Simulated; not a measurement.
# Os/LiH/Al: conductance against the thickness of the layer

Aim: the conductance of Os/LiH/Al junctions as the barrier thickens. The lower electrode is Os hcp(0001), the upper one Al fcc(111); the barrier is LiH rock salt(111) (Li and Li faces). In the first transport cell, after relaxation, the nearest pair of electrode and barrier is Os–Li at 2.61 Å, along the normal, at the lower face and Al–Li at 2.71 Å, along the normal, at the upper one. All share a net of side 2.835 Å, which strains the lower electrode by +3.1 %, the upper one by -0.8 % and the barrier by +0.0 %, against typed lattice constants near PBE's. The first steps treat the bulk electrodes alone.

Calculated with an electronic-structure code; PBE DFT, plane waves, PAW files, in the first sound run; inputs show where later runs differ.

## (1) The structure

The structure is hexagonal, space group P6_3/mmc (No. 194). Conventional cell: a = 2.835 Å, b = 2.835 Å, c = 4.256 Å, α = 90.00°, β = 90.00°, γ = 120.00°. Os has 12 Os at 2.68 to 2.83 Å nearest.

## (2) The strained electrode, 2 atoms, electrode Os hcp(0001)

The electrode is held to the junction's net and relaxed along the normal; its spacing is used for the ideal lead layers.

Contents of input.yaml:

```yaml
crystal:
  lattice:
    - [2.835, 0.0, 0.0]
    - [-1.4175, 2.4551820197, 0.0]
    - [0.0, 0.0, 4.2558818182]
  atoms:
    - { symbol: Os, position: [0.0, 0.0, 0.0] }
    - { symbol: Os, position: [0.3333333333, 0.6666666667, 0.5] }
kpoints:
  mp_grid: { grid: [18, 18, 7] }
scf:
  occupations: { method: fermi_dirac, width: 0.1 }
  max_iter: 150
hamiltonian:
  xc: pbe
relax:
  f_tol: 0.01
  max_steps: 40
  cell: { fix: [a, b, angles] }
```

Run with:

```console
$ dft run input.yaml --threads 4 --pin off --max-ram 10240MiB --backend cpu --events-out ev --progress --plain --runs-dir out
```

Numbers of over 12 decimals in the logs are rounded to 6 here.

The program printed:

```text
Engine: dft, aarch64-unknown-linux-gnu
Pseudopotentials: kind: paw
Pseudopotential: Os, paw, valence charge 16, recommended cutoff 420 eV (normal), Os.paw
Functional definition: PBE
  parameter kappa = 0.804
  parameter beta = 0.066725
  exchange = pbe_x(kappa = kappa, mu = beta*pi^2/3)
  correlation = pbe_c(beta = beta)
Crystal: 2 atoms, lattice volume = 29.623 Å³
Basis set: ecut = 420 eV, 579 PW (Γ), exchange–correlation on 40×40×60 points (8 copies of the dense FFT grid, shifted against one another)
Bands: 20, of which v1, the nominal top of the filled ones, is band 16 counted from 1 (15 counted from 0)
Symmetry: 24 space group operations
Space group: P63/mmc (ITA 194), of the structure as read, at distance tolerance 3.1e-5 Å
k-points: 148 of 2268
Non-local potential: Os, projectors of the file, l = 0: 3, l = 1: 2, l = 2: 2, l = 3: 1
PAW form: soft (Blöchl's): semilocal exchange-correlation on the pseudo side does not see the compensation charge
PAW one-centre angular grid: Os, 590 points (default); XC on 64 Gauss nodes
Initial density: superposition of atomic densities (neutral atoms: chi_scale 0, normalization atom), corrected by the library's trained network
Initial wavefunctions: pseudopotential atomic-orbital guess
Functional: x = pbe(κ = 0.804, μ = 0.219515), c = pbe(β = 0.066725)
SCF iter   1: F=—  HF=-22768.995054 eV  |F-HF|=—  |Δ(HF+E_count)|=         —  Δρ=1.04e-2  dr2=1.40e-2  ethr=1.77e-3  ⟨swp⟩=4.6  Hψ=11455  notcnv=0
preconditioner: auto → none  [metal: Δε(μ)=0.008 eV  Ē_g=6.385 eV  σ=0.100 eV  W_gap=0.02  n_scr=8 (ndim 8)  ℏωp=27.3 eV  f_vac=0.000  D(μ)=1.34/eV (n_scr^D=8)  sad-step TF]
SCF iter   2: F=—  HF=-22768.997400 eV  |F-HF|=—  |Δ(HF+E_count)|=   2.35e-3  Δρ=5.99e-3  dr2=4.60e-3  ethr=4.36e-5  ⟨swp⟩=1.0  Hψ=4156  notcnv=0
SCF iter   3: F=—  HF=-22768.998576 eV  |F-HF|=—  |Δ(HF+E_count)|=   1.18e-3  Δρ=3.00e-4  dr2=1.49e-5  ethr=1.44e-5  ⟨swp⟩=2.0  Hψ=4126  notcnv=0
SCF iter   4: F=—  HF=-22768.998562 eV  |F-HF|=—  |Δ(HF+E_count)|=   1.37e-5  Δρ=5.77e-5  dr2=7.28e-7  ethr=4.64e-8  ⟨swp⟩=2.0  Hψ=4217  notcnv=0
iter 5 did not close the SCF: its close was put off for the readings that it lacked (scf_convergence_deferred on its scf_iter line)
SCF iter   5: F=-22768.998562 eV  HF=-22768.998562 eV  |F-HF|=4.25e-9  |Δ(HF+E_count)|=   2.12e-7  Δρ=9.46e-6  dr2=1.45e-8  ethr=2.28e-9  ⟨swp⟩=2.1  Hψ=4037  notcnv=0
SCF iter   6: F=-22768.998562 eV  HF=-22768.998562 eV  |F-HF|=2.69e-10  |Δ(HF+E_count)|=  1.86e-10  Δρ=1.95e-6  dr2=6.16e-10  ethr=4.52e-11  ⟨swp⟩=1.8  Hψ=9714  notcnv=0
SCF 1 converged in 6 iterations: F = -22768.998562 eV  dr2 = 6.16e-10
  greatest PAW one-centre occupation: 1.000 electrons in one spin orbital (limit 2), on the Os atom at site 1 (counted from 0), in its partial waves of l = 0
relax step   1: F+E_penalty+E_count = -22768.99856193 eV  Δ(F+E_penalty+E_count) = +0.000e0 eV  max|allowed force component| = 8.789e-17 eV/Å  Δτ_max = 0.0000 Å  P = -11.327 GPa  Ω = 29.623 Å³  fix = [a, b, alpha, beta, gamma]  reactions: a -19.021, b -19.021 GPa  (6 SCF iters, dr2 threshold 1.00e-7 eV, accepted)
Crystal: 2 atoms, lattice volume = 30.047 Å³
Initial density: handed on by an earlier stage of this run
Initial wavefunctions: those handed on with the density
iter 1 solved again at ethr=1.26e-6 eV; its pass at ethr=3.10e-3 eV (dr2=4.05e-4 eV) is discarded
SCF iter   1: F=—  HF=-22768.995007 eV  |F-HF|=—  |Δ(HF+E_count)|=         —  Δρ=1.39e-3  dr2=3.64e-4  ethr=1.26e-6  ⟨swp⟩=2.0  Hψ=17297  notcnv=0
preconditioner: auto → none  [metal: Δε(μ)=0.009 eV  Ē_g=6.243 eV  σ=0.100 eV  W_gap=0.02  n_scr=8 (ndim 8)  ℏωp=27.1 eV  f_vac=0.000  D(μ)=1.42/eV (n_scr^D=10)]
SCF iter   2: F=—  HF=-22768.994940 eV  |F-HF|=—  |Δ(HF+E_count)|=   6.67e-5  Δρ=6.15e-4  dr2=4.81e-5  ethr=1.14e-6  ⟨swp⟩=1.4  Hψ=3151  notcnv=0
SCF iter   3: F=—  HF=-22768.994917 eV  |F-HF|=—  |Δ(HF+E_count)|=   2.31e-5  Δρ=1.05e-4  dr2=1.03e-6  ethr=1.50e-7  ⟨swp⟩=1.7  Hψ=3353  notcnv=0
iter 4 did not close the SCF: its close was put off for the readings that it lacked (scf_convergence_deferred on its scf_iter line)
SCF iter   4: F=-22768.994918 eV  HF=-22768.994917 eV  |F-HF|=1.55e-9  |Δ(HF+E_count)|=   4.79e-7  Δρ=9.36e-6  dr2=7.39e-9  ethr=3.21e-9  ⟨swp⟩=2.1  Hψ=3945  notcnv=0
iter 5 did not close the SCF: its close was put off for the readings that it lacked (scf_convergence_deferred on its scf_iter line)
SCF iter   5: F=-22768.994918 eV  HF=-22768.994918 eV  |F-HF|=6.18e-11  |Δ(HF+E_count)|=   2.75e-9  Δρ=7.67e-7  dr2=9.09e-11  ethr=2.31e-11  ⟨swp⟩=2.4  Hψ=4530  notcnv=0
SCF iter   6: F=-22768.994918 eV  HF=-22768.994918 eV  |F-HF|=2.18e-11  |Δ(HF+E_count)|=  1.09e-11  Δρ=1.83e-7  dr2=6.08e-12  ethr=1.00e-12  ⟨swp⟩=1.0  Hψ=8316  notcnv=0
SCF 2 converged in 6 iterations: F = -22768.994918 eV  dr2 = 6.08e-12
relax step   2: F+E_penalty+E_count = -22768.99491750 eV  Δ(F+E_penalty+E_count) = +3.644e-3 eV  max|allowed force component| = 1.573e-16 eV/Å  Δτ_max = 0.0000 Å  P = -16.660 GPa  Ω = 30.047 Å³  energy of the carried Pulay correction = -2.271e-4 eV  fix = [a, b, alpha, beta, gamma]  (6 SCF iters, dr2 threshold 2.00e-7 eV, rejected (line search))
Crystal: 2 atoms, lattice volume = 29.787 Å³
iter 1 solved again at ethr=2.52e-7 eV; its pass at ethr=3.10e-3 eV (dr2=8.05e-5 eV) is discarded
SCF iter   1: F=—  HF=-22769.000514 eV  |F-HF|=—  |Δ(HF+E_count)|=         —  Δρ=8.45e-4  dr2=1.34e-4  ethr=2.52e-7  ⟨swp⟩=2.6  Hψ=17414  notcnv=0
preconditioner: auto → none  [metal: Δε(μ)=0.019 eV  Ē_g=6.318 eV  σ=0.100 eV  W_gap=0.05  n_scr=8 (ndim 8)  ℏωp=27.2 eV  f_vac=0.000  D(μ)=1.39/eV (n_scr^D=8)]
SCF iter   2: F=—  HF=-22769.000489 eV  |F-HF|=—  |Δ(HF+E_count)|=   2.51e-5  Δρ=3.75e-4  dr2=1.78e-5  ethr=2.52e-7  ⟨swp⟩=2.6  Hψ=4156  notcnv=0
SCF iter   3: F=—  HF=-22769.000469 eV  |F-HF|=—  |Δ(HF+E_count)|=   1.97e-5  Δρ=6.22e-5  dr2=3.62e-7  ethr=5.55e-8  ⟨swp⟩=1.5  Hψ=3254  notcnv=0
SCF iter   4: F=—  HF=-22769.000470 eV  |F-HF|=—  |Δ(HF+E_count)|=   5.18e-7  Δρ=6.17e-6  dr2=3.37e-9  ethr=1.13e-9  ⟨swp⟩=2.2  Hψ=4203  notcnv=0
SCF iter   5: F=—  HF=-22769.000470 eV  |F-HF|=—  |Δ(HF+E_count)|=   1.15e-9  Δρ=1.23e-6  dr2=2.65e-10  ethr=1.05e-11  ⟨swp⟩=2.3  Hψ=4840  notcnv=0
SCF iter   6: F=-22769.000470 eV  HF=-22769.000470 eV  |F-HF|=3.64e-12  |Δ(HF+E_count)|=  6.55e-11  Δρ=1.86e-7  dr2=2.56e-12  ethr=1.00e-12  ⟨swp⟩=3.9  Hψ=13786  notcnv=0
SCF 3 converged in 6 iterations: F = -22769.000470 eV  dr2 = 2.56e-12
relax step   3: F+E_penalty+E_count = -22769.00046989 eV  Δ(F+E_penalty+E_count) = -1.908e-3 eV  max|allowed force component| = 4.163e-17 eV/Å  Δτ_max = 0.0000 Å  P = -13.460 GPa  Ω = 29.787 Å³  energy of the carried Pulay correction = -8.797e-5 eV  fix = [a, b, alpha, beta, gamma]  reactions: a -20.126, b -20.126 GPa  (6 SCF iters, accepted)
[...]
relax step   4: F+E_penalty+E_count = -22769.00047460 eV  Δ(F+E_penalty+E_count) = -4.717e-6 eV  max|allowed force component| = 1.480e-16 eV/Å  Δτ_max = 0.0000 Å  P = -13.396 GPa  Ω = 29.782 Å³  energy of the carried Pulay correction = -8.529e-5 eV  fix = [a, b, alpha, beta, gamma]  reactions: a -20.093, b -20.093 GPa  (6 SCF iters, dr2 threshold 4.10e-8 eV, accepted)
Initial wavefunctions: pseudopotential atomic-orbital guess (no wavefunctions were taken with the density)
iter 1 solved again at ethr=9.14e-9 eV; its pass at ethr=3.10e-3 eV (dr2=2.92e-6 eV) is discarded
SCF iter   1: F=—  HF=-22769.000574 eV  |F-HF|=—  |Δ(HF+E_count)|=         —  Δρ=2.09e-5  dr2=2.01e-8  ethr=9.14e-9  ⟨swp⟩=3.2  Hψ=20137  notcnv=0
SCF iter   2: F=—  HF=-22769.000554 eV  |F-HF|=—  |Δ(HF+E_count)|=   1.98e-5  Δρ=9.53e-6  dr2=3.74e-9  ethr=6.29e-11  ⟨swp⟩=2.2  Hψ=5228  notcnv=0
SCF iter   3: F=—  HF=-22769.000554 eV  |F-HF|=—  |Δ(HF+E_count)|=  7.09e-10  Δρ=1.06e-6  dr2=1.00e-10  ethr=1.17e-11  ⟨swp⟩=2.7  Hψ=4728  notcnv=0
iter 4 did not close the SCF: its close was put off for the readings that it lacked (scf_convergence_deferred on its scf_iter line)
SCF iter   4: F=-22769.000554 eV  HF=-22769.000554 eV  |F-HF|=7.28e-12  |Δ(HF+E_count)|=  2.55e-11  Δρ=2.65e-7  dr2=4.56e-12  ethr=1.00e-12  ⟨swp⟩=2.0  Hψ=4278  notcnv=0
iter 5 did not close the SCF: its close was put off for the readings that it lacked (scf_convergence_deferred on its scf_iter line)
SCF iter   5: F=-22769.000554 eV  HF=-22769.000554 eV  |F-HF|=3.64e-12  |Δ(HF+E_count)|=  7.28e-12  Δρ=2.17e-8  dr2=6.46e-14  ethr=1.00e-12  ⟨swp⟩=1.0  Hψ=2960  notcnv=0
iter 6 did not close the SCF: its close was put off for the readings that it lacked (scf_convergence_deferred on its scf_iter line)
SCF iter   6: F=-22769.000554 eV  HF=-22769.000554 eV  |F-HF|=3.64e-12  |Δ(HF+E_count)|=  3.64e-12  Δρ=2.35e-9  dr2=6.16e-16  ethr=1.00e-12  ⟨swp⟩=1.0  Hψ=2960  notcnv=0
iter 7 did not close the SCF: its close was put off for the readings that it lacked (scf_convergence_deferred on its scf_iter line)
SCF iter   7: F=-22769.000554 eV  HF=-22769.000554 eV  |F-HF|=7.28e-12  |Δ(HF+E_count)|=    0.00e0  Δρ=4.12e-10  dr2=2.15e-17  ethr=1.00e-12  ⟨swp⟩=1.0  Hψ=2960  notcnv=0
SCF iter   8: F=-22769.000554 eV  HF=-22769.000554 eV  |F-HF|=3.64e-12  |Δ(HF+E_count)|=  3.64e-12  Δρ=5.49e-11  dr2=5.86e-19  ethr=1.00e-12  ⟨swp⟩=1.1  Hψ=6536  notcnv=0
SCF 5 converged in 8 iterations: F = -22769.000554 eV  dr2 = 5.86e-19
relax step   5: F+E_penalty+E_count = -22769.00055443 eV  Δ(F+E_penalty+E_count) = -7.982e-5 eV  max|allowed force component| = 1.573e-16 eV/Å  Δτ_max = 0.0000 Å  P = -13.400 GPa  Ω = 29.782 Å³  fix = [a, b, alpha, beta, gamma]  reactions: a -20.096, b -20.096 GPa  stress off target by 9.94e-3 GPa on what of the cell is left free  SCF on the basis re-selected at this cell (its energy is not comparable with the rows above)  (8 SCF iters)
basis re-selected at this cell: Δ(F+E_penalty+E_count) = -7.982e-5 eV, ΔP = -0.005 GPa vs the last step (what re-selecting the basis moved, of the pressure what is left beyond the Pulay correction that the steps carried, after the strain that the cell walked since its last selection, with what the two solves' SCF thresholds leave and, on support functions, any second-order correction that the steps lacked; it is no m [...]
SCF converged after 8 iterations
Free energy (F): -22769.000554 eV
Harris-Foulkes:  -22769.000554 eV  (|F-HF|=3.64e-12)
Internal energy: -22768.955845 eV  (E = F + TS)
E sigma→0 (E₀):  -22768.978200 eV
Entropy (-TS):   -0.044710 eV (-22.355 meV/atom)
Fermi energy:    24.170705 eV
--- Per-component energies (eV) ---
  E_band       = -184.297185
  E_kinetic    = 1119.695881
  E_local      = -1695.085699  (includes V_loc(G=0)·N_el)
  E_nonlocal   = -4.738398
  E_hartree    = 690.078454
  E_xc         = -532.011295
  E_vxc        = -566.229502  (∫ρ·V_xc dr)
  E_paw        = -18022.925042  (= ΣΔE_a)
  E_vpaw       = -418.096192  (= ΣTr[D̂ρ^β])
  E_aug_tail   = -0.000183  (compensation charges beyond the density's cutoff)
  E_ewald      = -4323.969563
  E_smearing   = -0.044710  (= −TS)
  E_closure    = 0.000000  (closes the sum)
  Σ components = -22769.000554   (vs F -22769.000554, Δ=0.00e0)
--- Forces (eV/Å), atoms counted from 1 ---
  atom   1  Os    -0.00000000    -0.00000000    -0.00000000
  atom   2  Os     0.00000000     0.00000000     0.00000000
  max |Σ_I F_I| component: 5.55e-17 eV/Å
--- Stress (GPa, compression-positive) ---
      -20.095759       0.000000       0.000000
        0.000000     -20.095759      -0.000000
        0.000000      -0.000000      -0.009944
  P = ⅓ Tr σ = -13.4005 GPa (-134.005 kbar)
--- Relaxed structure (4 steps of the walk, 3 accepted, 1 SCFs on fresh bases) ---
  F+E_penalty+E_count = -22769.00055443 eV   max|allowed force component| = 1.573e-16 eV/Å   (the final SCF, on the basis selected at the relaxed cell)
  cell:  # Å, volume = 29.7815 Å³
    - [2.835000, 0, 0.0]
    - [-1.417500, 2.455182, 0.0]
    - [0.0, 0.0, 4.278681]
  atoms:
    - { symbol: Os, position: [9.25185853962003e-18, -5.08852219630634e-17, 0.0] }
    - { symbol: Os, position: [0.333333, 0.666667, 0.5] }
```

The job ended after 5.4 s (4 threads of Arm Neoverse V2, shared host; peak memory 0.36 GiB).

Step by step:

| step | energy less that of the first step (eV) | largest force component (eV/Å) | pressure (GPa) | volume (Å³) |
| --- | --- | --- | --- | --- |
| 1 | 0.0000 | 0.0000 | -11.33 | 29.62 |
| 2 | 0.0036 | 0.0000 | -16.66 | 30.05 |
| 3 | -0.0019 | 0.0000 | -13.46 | 29.79 |
| 4 | -0.0019 | 0.0000 | -13.40 | 29.78 |
| 5* | -0.0020 | 0.0000 | -13.40 | 29.78 |

Relaxation steps marked * repeat the geometry before them on a plane-wave basis chosen anew for their cell, so energy and pressure can jump there. Relaxation step 2 was tried and not accepted.

The run keeps the 24 symmetry operations that it works with, so distortions that break them were not tested.

| conventional cell, symmetrised | before | after | change |
| --- | --- | --- | --- |
| a (Å) | 2.835 | 2.835 | -0.0 % |
| b (Å) | 2.835 | 2.835 | -0.0 % |
| c (Å) | 4.256 | 4.279 | +0.5 % |
| volume (Å³/atom) | 14.81 | 14.89 | +0.5 % |

The relaxed structure:

```cif
data_structure
_symmetry_space_group_name_H-M 'P 1'
_symmetry_Int_Tables_number 1
_cell_length_a 2.8350
_cell_length_b 2.8350
_cell_length_c 4.2787
_cell_angle_alpha 90.000
_cell_angle_beta 90.000
_cell_angle_gamma 120.000
_cell_volume 29.78
loop_
_atom_site_label
_atom_site_type_symbol
_atom_site_fract_x
_atom_site_fract_y
_atom_site_fract_z
_atom_site_occupancy
Os1 Os 0.00000 0.00000 0.00000 1
Os2 Os 0.33333 0.66667 0.50000 1
```

Numbers from this step:

| Property | Result |
| --- | --- |
| free energy | -22769.0006 eV |
| Fermi energy | 24.17 eV |
| pressure | -13.40 GPa |

The cell grew by 0.5 % in volume.

(Part 1 of 7 ends here.)

[Logs are printed without paths, hosts, clocks, repeated set-up lines and the standing remarks that a program may print on its own settings, such as how far it seeks lower states.]

[Hosts, paths, dates, database ids (printed as entryN), source tags and the programs' standing remarks are cut or masked in the printed files.]
